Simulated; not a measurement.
# Polymorphs of Ca₂Zr₂N

Method: DFT PBE, scalar-relativistic, plane waves, PAW. All cells share a 420 eV cutoff and Γ-centred k meshes spaced at most about 0.3 Å⁻¹ (about 0.25 or finer for metals, 2π included). No spin polarisation.

Formation energies are uncorrected and refer to the elements' standard structures at the same level (N₂ as a molecule).

These are static total energies at zero pressure. The comparison covers the computed candidates alone. A magnetic state wasn't ruled out in cells without spin, among them P-3m1, P6/mmm at 30.2 Å³/atom, P6/mmm at 41.1 Å³/atom, I4/mmm, P4/mmm at 20.3 Å³/atom and others.

Invented guesses were relaxed alike, and ends that match in structure were merged. ΔE counts from the first row. Coordination counts Ca or Zr atoms around N (for each partner element, those within 1.25 times its shortest distance or 1.15 times the sum of covalent radii, where it is the nearest in units of that sum or under 1.3). The ends were matched against large subsets of the Crystallography Open Database and the Materials Project, so a missing match doesn't prove that a structure is unreported.

```tsv
#	reached from	type and space group	atoms	Å³/atom	coordination	ΔE (meV/atom)	gap on mesh (eV)	in databases
1	CaCd2P2 type (P-3m1)	P-3m1 (No. 164)	5	23.9	N 6	0	0.00	no match
2	random cell	P6/mmm (No. 191)	5	30.2	N 8	868	0.00	no match
3	random cell	P6/mmm (No. 191)	5	41.1	N 2	986	0.00	no match
4	random cell	I4/mmm (No. 139)	5	30.9	N 2	1082	0.00	no match
5	CeMg2Si2 type (P4/mmm)	P4/mmm (No. 123)	5	20.3	N 8	1829	0.00	no match
6	random cell	P4/mmm (No. 123)	5	31.8	N 4	2085	0.00	no match
```

The lowest: Space group P-3m1 (No. 164), trigonal, a = 3.438 Å, c = 11.657 Å. Ca has 6 Ca at 3.44 Å, 3 Zr at 3.60 Å and 3 Ca at 3.88 Å; Zr has 3 N at 2.30 Å, 3 Zr at 3.05 Å, 6 Zr at 3.44 Å and 3 Ca at 3.60 Å; around N lie 6 Zr at 2.30 Å. Its energy over the elements is −0.50 eV/atom. Whether it is stable depends on the other phases of the system, which aren't compared here. An observed structure of this formula, if there is one, may be missing.

```xyz
5
Lattice="3.4381 0.0000 0.0000 -1.7191 2.9775 0.0000 0.0000 0.0000 11.6565" Properties=species:S:1:pos:R:3 pbc="T T T"
Ca    0.0000    1.9850    7.4962
Ca    1.7191    0.9925    4.1603
Zr    0.0000    1.9850    1.1585
Zr    1.7191    0.9925   10.4980
N     0.0000    0.0000    0.0000
```

The second: Space group P6/mmm (No. 191), hexagonal, a = 4.410 Å, c = 8.952 Å. Around Ca lie 1 N at 2.37 Å and 6 Zr at 3.48 Å; Zr has 3 Zr at 2.55 Å, 3 N at 2.55 Å and 6 Ca at 3.48 Å; N has 2 Ca at 2.37 Å and 6 Zr at 2.55 Å. Counting Ca or Zr atoms around N, the first has N 6 and the second has N 8. Cells relaxed within their symmetry can be saddle points. Some candidate types were left out of the draw beforehand, so a known form may be missing.
